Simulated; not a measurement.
Cu Kα1 powder pattern (kinematic, no thermal factors).
2θ (°) (relative intensity): 15.89 (27), 22.52 (61), 22.58 (3), 27.00 (22), 31.49 (89), 32.10 (100), 35.44 (38), 35.48 (20), 35.97 (11), 36.06 (33), 42.43 (11), 45.62 (46), 45.97 (17), 46.11 (2), 49.01 (8), 51.80 (12), 51.90 (6), 54.12 (11), 54.25 (1), 55.67 (22), 56.84 (74), 58.28 (2), 59.38 (5), 59.89 (4), 60.81 (7), 65.73 (20), 66.71 (14), 66.88 (22), 68.08 (4), 68.14 (11), 69.45 (6), 69.56 (5), 71.71 (8), 71.95 (7), 74.99 (7), 76.00 (5), 76.10 (2), 76.49 (2), 77.30 (4), 78.18 (2), 78.41 (1), 79.50 (6), 79.57 (3), 82.64 (4), 82.84 (6), 86.24 (3), 89.72 (3)

The pattern is computed from a structure relaxed with DFT PBE, scalar-relativistic, plane waves, PAW. No spin polarisation. Its elements are Mg, O, Zn.

Task: Give the structure.

Result: MgZnO2.
Space group Cmmm (No. 65). a = 7.868 Å, b = 7.891 Å, c = 3.299 Å, α = 90.00°, β = 90.00°, γ = 90.00°
```tsv
atom	site	symmetry	x	y	z
Mg	4i	m2m	0.5000	0.1817	0.0000
Zn	4h	2mm	0.8199	0.0000	0.5000
O	4j	m2m	0.5000	0.3154	0.5000
O	4g	2mm	0.3192	0.0000	0.0000
```

A pattern alone doesn't exclude other cells with like lines; this is the one computed.

The cell was found from a structure generator's guess, not taken from experiment.

Wall times with 8 atoms in the input, where recorded: PBE cell relaxation, 11 s; PBE single point, 49 s. They ran on 4 threads of Intel Xeon Platinum 8259CL (Skylake/Cascade Lake). Each time covers all that its run computed. The hosts were shared, and the program was a development build.
